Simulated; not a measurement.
input.yaml

```yaml
crystal:
  lattice:
    - [3.3052988155, 0.0, 0.0]
    - [-1.6526494078, 2.8624727413, 0.0]
    - [0.0, 0.0, 10.8498129656]
  atoms:
    - { symbol: Pr, position: [0.0, 1.0, 0.0], spin: 1.933 }
    - { symbol: Pr, position: [0.0, 1.0, 0.5], spin: 1.933 }
    - { symbol: Pr, position: [0.3333333333, 0.6666666667, 0.75], spin: 1.947 }
    - { symbol: Pr, position: [0.6666666667, 0.3333333333, 0.25], spin: 1.947 }
hamiltonian:
  xc: pbesol
  pseudopotentials:
    kind: paw
    paw:
      Pr: "pseudopotentials/Pr.paw"
basis:
  ecutwfc: 420
  fft_grid_basis: typed
kpoints:
  mp_grid: { grid: [15, 15, 4], shift: [0, 0, 0] }
magnetization:
  spin_polarized: true
scf:
  occupations: { method: fermi_dirac, width: 0.05 }
output:
  stress: true
```

Output

```
Warning: the record states the generating functional pbe (its physics header spells it `PBE`), which answers neither for hamiltonian.xc's functional nor for the pbesol family's — results may be inconsistent (PPs are generated against a specific XC)
Warning: where an SCF of this run starts from atoms to list the orders of its open shells, Pr (sites 0, 1, from 0) starts with 2.02 μB on its 4f shell, in the place of the 1.93 μB that the deck gives it: an open f shell starts with all that it can hold by Hund's first rule. To start from spheres of the given moment, type scf.initial_density.shell_occupations: []
Warning: where an SCF of this run starts from atoms to list the orders of its open shells, Pr (sites 2, 3, from 0) starts with 2.02 μB on its 4f shell, in the place of the 1.95 μB that the deck gives it: an open f shell starts with all that it can hold by Hund's first rule. To start from spheres of the given moment, type scf.initial_density.shell_occupations: []
band count auto-derived: 59 (N_el = 52.0; filled up to band 26; 36 by the electrons, moments and atoms)
Engine: dft, x86_64-unknown-linux-gnu
Pseudopotentials: kind: paw
Pseudopotential: Pr, paw, valence charge 13, recommended cutoff 420 eV (normal) 
Functional definition: PBEsol
  exchange = pbesol_x
  correlation = pbesol_c
Crystal: 4 atoms, lattice volume = 102.654 Å³
Basis set: ecut = 420 eV, 2041 PW (Γ)
Bands: 59, of which v1, the nominal top of the filled ones, is band 26 counted from 1 (25 counted from 0)
Symmetry: 24 space group operations
Space group: P63/mmc (ITA 194), of the structure as read, at distance tolerance 4.7e-5 Å
Magnetic group: BNS 194.263 (UNI 1493), of the structure as read, at distance tolerance 4.7e-5 Å
k-points: 81 of 900
Non-local potential: Pr, projectors of the file, l = 0: 3, l = 1: 2, l = 2: 2, l = 3: 3
PAW form: soft (Blöchl's): semilocal exchange-correlation on the pseudo side does not see the compensation charge
PAW frozen core: Pr, regenerated for the run's functional, and the local potential with it (the file was generated under x = pbe(κ = 0.804, μ = 0.2195149727645171), c = pbe(β = 0.06672455060314922))
PAW one-centre angular grid: Pr, 590 points (default); XC on 64 Gauss nodes
Initial density: superposition of atomic densities (chi_scale 0.1, normalization cell)
Starting moments: Σ|m| = 7.76 μB on 4 of 4 sites
Initial wavefunctions: pseudopotential atomic-orbital guess
Functional: x = pbesol(κ = 0.804, μ = 0.12345679012345678), c = pbesol(β = 0.046)
SCF iter   1: F=—  HF=-27365.713257 eV  |F-HF|=—  |Δ(HF+E_count)|=         —  Δρ=5.62e-2 (↑5.62e-2 ↓2.98e-2)  dr2=2.78e0  dr2_m=1.30e0  M=6.601 μB ∫|m|=6.601 μB  β_m=0.30  ethr=3.10e-3  ⟨swp⟩=5.3  Hψ=34219  notcnv=0  defer=14
Mixer restart at iter 1: flushing history
spin=Collinear: Kerker preconditioning applied to the charge; magnetization (m = ρ↑ − ρ↓) channel mixes plain (no charge-response kernel on spin).
SCF iter   2: F=—  HF=-27365.402498 eV  |F-HF|=—  |Δ(HF+E_count)|=   3.11e-1  Δρ=3.04e-2 (↑3.04e-2 ↓2.28e-2)  dr2=9.06e-1  dr2_m=4.94e-1  M=7.169 μB ∫|m|=7.169 μB  β_m=0.45  ethr=3.10e-3  ⟨swp⟩=3.1  Hψ=18838  notcnv=0  defer=624
SCF iter   3: F=—  HF=-27365.396171 eV  |F-HF|=—  |Δ(HF+E_count)|=   6.33e-3  Δρ=1.22e-2 (↑1.22e-2 ↓1.10e-2)  dr2=1.96e-2  dr2_m=1.21e-1  M=7.882 μB ∫|m|=7.882 μB  β_m=0.73  ethr=1.74e-3  ⟨swp⟩=3.0  Hψ=19266  notcnv=0  defer=624
SCF iter   4: F=—  HF=-27365.608310 eV  |F-HF|=—  |Δ(HF+E_count)|=   2.12e-1  Δρ=9.80e-3 (↑9.80e-3 ↓3.57e-3)  dr2=3.41e-2  dr2_m=3.96e-2  M=8.408 μB ∫|m|=8.408 μB  β_m=0.86  ethr=3.77e-5  ⟨swp⟩=3.0  Hψ=22042  notcnv=0  defer=669
SCF iter   5: F=—  HF=-27365.748885 eV  |F-HF|=—  |Δ(HF+E_count)|=   1.41e-1  Δρ=4.91e-3 (↑4.91e-3 ↓1.19e-3)  dr2=2.03e-2  dr2_m=7.48e-3  M=8.800 μB ∫|m|=8.800 μB  β_m=0.93  ethr=3.77e-5  ⟨swp⟩=3.0  Hψ=20967  notcnv=0  defer=668
SCF iter   6: F=—  HF=-27365.769914 eV  |F-HF|=—  |Δ(HF+E_count)|=   2.10e-2  Δρ=1.06e-3 (↑1.06e-3 ↓4.75e-4)  dr2=9.13e-4  dr2_m=4.31e-4  M=8.905 μB ∫|m|=8.905 μB  β_m=0.97  ethr=3.77e-5  ⟨swp⟩=2.6  Hψ=20165  notcnv=0  defer=736
SCF iter   7: F=—  HF=-27365.772267 eV  |F-HF|=—  |Δ(HF+E_count)|=   2.35e-3  Δρ=1.77e-4 (↑1.77e-4 ↓1.10e-4)  dr2=3.91e-5  dr2_m=1.28e-5  M=8.981 μB ∫|m|=8.981 μB  β_m=0.98  ethr=1.76e-6  ⟨swp⟩=2.0  Hψ=18146  notcnv=0  defer=764
SCF iter   8: F=—  HF=-27365.772296 eV  |F-HF|=—  |Δ(HF+E_count)|=   2.85e-5  Δρ=4.90e-5 (↑4.90e-5 ↓3.87e-5)  dr2=2.17e-6  dr2_m=1.51e-6  M=8.990 μB ∫|m|=8.990 μB  β_m=0.96  ethr=7.53e-8  ⟨swp⟩=2.0  Hψ=14828  notcnv=0  defer=770
SCF iter   9: F=—  HF=-27365.772297 eV  |F-HF|=—  |Δ(HF+E_count)|=   1.14e-6  Δρ=1.52e-5 (↑1.52e-5 ↓1.42e-5)  dr2=4.83e-7  dr2_m=1.14e-7  M=8.994 μB ∫|m|=8.994 μB  β_m=0.89  ethr=4.17e-9  ⟨swp⟩=2.0  Hψ=14916  notcnv=0  defer=770
SCF iter  10: F=—  HF=-27365.772297 eV  |F-HF|=—  |Δ(HF+E_count)|=   2.90e-8  Δρ=1.40e-5 (↑1.40e-5 ↓3.03e-6)  dr2=1.84e-7  dr2_m=4.76e-8  M=8.995 μB ∫|m|=8.995 μB  β_m=0.95  ethr=9.29e-10  ⟨swp⟩=2.3  Hψ=14354  notcnv=0  defer=770
SCF iter  11: F=—  HF=-27365.772297 eV  |F-HF|=—  |Δ(HF+E_count)|=   6.42e-7  Δρ=3.34e-6 (↑3.34e-6 ↓8.71e-7)  dr2=1.76e-8  dr2_m=2.85e-9  M=8.994 μB ∫|m|=8.994 μB  β_m=0.97  ethr=3.54e-10  ⟨swp⟩=2.0  Hψ=14996  notcnv=0  defer=770
SCF iter  12: F=—  HF=-27365.772297 eV  |F-HF|=—  |Δ(HF+E_count)|=   8.88e-9  Δρ=9.14e-7 (↑9.14e-7 ↓3.14e-7)  dr2=1.05e-9  dr2_m=2.48e-10  M=8.994 μB ∫|m|=8.994 μB  β_m=0.99  ethr=3.39e-11  ⟨swp⟩=2.0  Hψ=14026  notcnv=0  defer=770
SCF iter  13: F=—  HF=-27365.772297 eV  |F-HF|=—  |Δ(HF+E_count)|=   1.52e-9  Δρ=9.42e-6 (↑9.42e-6 ↓1.99e-7)  dr2=1.47e-7  dr2_m=2.00e-8  M=8.994 μB ∫|m|=8.994 μB  β_m=0.99  ethr=2.02e-12  ⟨swp⟩=2.0  Hψ=14048  notcnv=0  defer=770
SCF iter  14: F=-27365.772297 eV  HF=-27365.772297 eV  |F-HF|=2.81e-9  |Δ(HF+E_count)|=   1.10e-9  Δρ=1.34e-6 (↑1.34e-6 ↓7.34e-8)  dr2=2.81e-9  dr2_m=4.09e-10  M=8.994 μB ∫|m|=8.994 μB  ethr=2.02e-12  ⟨swp⟩=1.3  Hψ=20500  notcnv=0
SCF 1 converged in 14 iterations: F = -27365.772297 eV  dr2 = 2.81e-9
SCF converged after 14 iterations
Magnetization: 8.9943 μB (30.4971 up, 21.5029 down)
Absolute magnetization: 8.9943 μB (∫|ρ↑−ρ↓|, with the PAW one-centre terms)
Spin contamination: 0.0553 ħ² per cell (⟨S²⟩ above its minimum at these occupations)
Per-site moments (μB) at R_I (Å): [(2.077385072993062, 1.3634357613886026), (2.0773850729930636, 1.3634357613886026), (2.0806523262595817, 1.3634357613886026), (2.0806523262595826, 1.3634357613886026)]
Free energy (F): -27365.772297 eV
Harris-Foulkes:  -27365.772297 eV  (|F-HF|=2.81e-9)
Internal energy: -27365.530681 eV  (E = F + TS)
E sigma→0 (E₀):  -27365.651489 eV
Entropy (-TS):   -0.241617 eV (-60.404 meV/atom)
Fermi energy:    16.464389 eV
--- Per-component energies (eV) ---
  E_band       = 141.210425
  E_kinetic    = 1397.131142
  E_local      = -1789.997216  (includes V_loc(G=0)·N_el)
  E_nonlocal   = 254.711673
  E_hartree    = 641.103109
  E_xc         = -896.014533
  E_vxc        = -990.123923  (∫ρ·V_xc dr)
  E_paw        = -22207.943237  (= ΣΔE_a)
  E_vpaw       = -12.716753  (= ΣTr[D̂ρ^β])
  E_aug_tail   = -0.000000  (compensation charges beyond the density's cutoff)
  E_ewald      = -4765.703562
  E_core_change = 1.181945  (= ΣΔE_core)
  E_smearing   = -0.241617  (= −TS)
  E_closure    = 0.000000  (closes the sum)
  Σ components = -27365.772297   (vs F -27365.772297, Δ=0.00e0)
--- Stress (GPa, compression-positive) ---
       -1.912089      -0.000000       0.000000
       -0.000000      -1.912089      -0.000000
        0.000000      -0.000000      -1.855124
  P = ⅓ Tr σ = -1.8931 GPa (-18.931 kbar)
```

The f occupation was not exhaustively searched.

Timing: the PBEsol equation of state behind this (4 atoms in its input) took 29 s of wall time on 4 threads (processor not recorded). The program was a development build.
